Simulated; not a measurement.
Level of theory: DFT PBE, scalar-relativistic, plane waves, PAW. All cells share a 420 eV cutoff and Γ-centred k meshes spaced at most about 0.3 Å⁻¹ (about 0.25 or finer for metals, 2π included). No spin polarisation.

Each guess is relaxed in cell and atoms at zero pressure, on a coarse mesh first where it starts far from rest and then on a converged one. The steps can't lower the symmetry of the start, but it can rise. Energies are static (0 K, no zero-point motion).

Two unrelaxed guesses for Ge2Bi2S:

A.

```yaml
crystal:
  lattice:
    - [4.84247, 0.00000, 0.00000]
    - [0.00000, 4.84247, 0.00000]
    - [0.00000, 0.00000, 5.06456]
  atoms:
    - { symbol: Ge, position: [0.50000, 0.00000, 0.50000] }
    - { symbol: Ge, position: [0.00000, 0.50000, 0.50000] }
    - { symbol: Bi, position: [0.50000, 0.50000, 0.00000] }
    - { symbol: Bi, position: [0.00000, 0.00000, 0.50000] }
    - { symbol: S, position: [0.00000, 0.00000, 0.00000] }
```

B.

```yaml
crystal:
  lattice:
    - [4.14619, 0.00000, 0.00000]
    - [-2.07309, 3.59070, 0.00000]
    - [0.00000, 0.00000, 7.69684]
  atoms:
    - { symbol: Ge, position: [0.66667, 0.33333, 0.88009] }
    - { symbol: Ge, position: [0.33333, 0.66667, 0.11991] }
    - { symbol: Bi, position: [0.66667, 0.33333, 0.19420] }
    - { symbol: Bi, position: [0.33333, 0.66667, 0.80580] }
    - { symbol: S, position: [0.00000, 0.00000, 0.50000] }
```

Question: Which guess leads to the lower structure, and by how much?

Answer: B ends lower, by 0.69 eV/atom. A: P4/mmm at 23.8 Å³/atom → P4/mmm at 31.8 Å³/atom; B: P-3m1 at 22.9 Å³/atom → P-3m1 at 25.2 Å³/atom. The shortest distance is 2.58 Å (Bi–S) in the end of A and 2.64 Å (Ge–Ge) in the end of B. The end of B holds Ge–Ge nets (shortest 2.64 Å); in the end of A the shortest Ge–Ge distance is 3.93 Å. End of A. Conventional cell: a = 5.552 Å, c = 5.151 Å. Around Ge lie 2 Bi at 2.78 Å, 4 Bi at 3.79 Å and 4 S at 3.79 Å; around Bi on its first site lie 8 Ge at 3.79 Å and 4 S at 3.93 Å (long contacts); S has 2 Bi at 2.58 Å, 8 Ge at 3.79 Å and 4 Bi at 3.93 Å; 1 more site not described. End of B. Conventional cell: a = 3.942 Å, c = 9.376 Å. Ge has 3 Ge at 2.64 Å, 3 Bi at 3.08 Å and 1 Bi at 3.41 Å; Bi has 3 S at 2.99 Å, 3 Ge at 3.08 Å and 1 Ge at 3.41 Å; around S lie 6 Bi at 2.99 Å.

Ends held by symmetry can be saddle points. Even the lowest of the cells shown lies +0.10 eV/atom against the elements. Spin–orbit coupling, which can matter for Bi, is left out. Some types were kept out of the candidates beforehand, so the set may lack a known form.
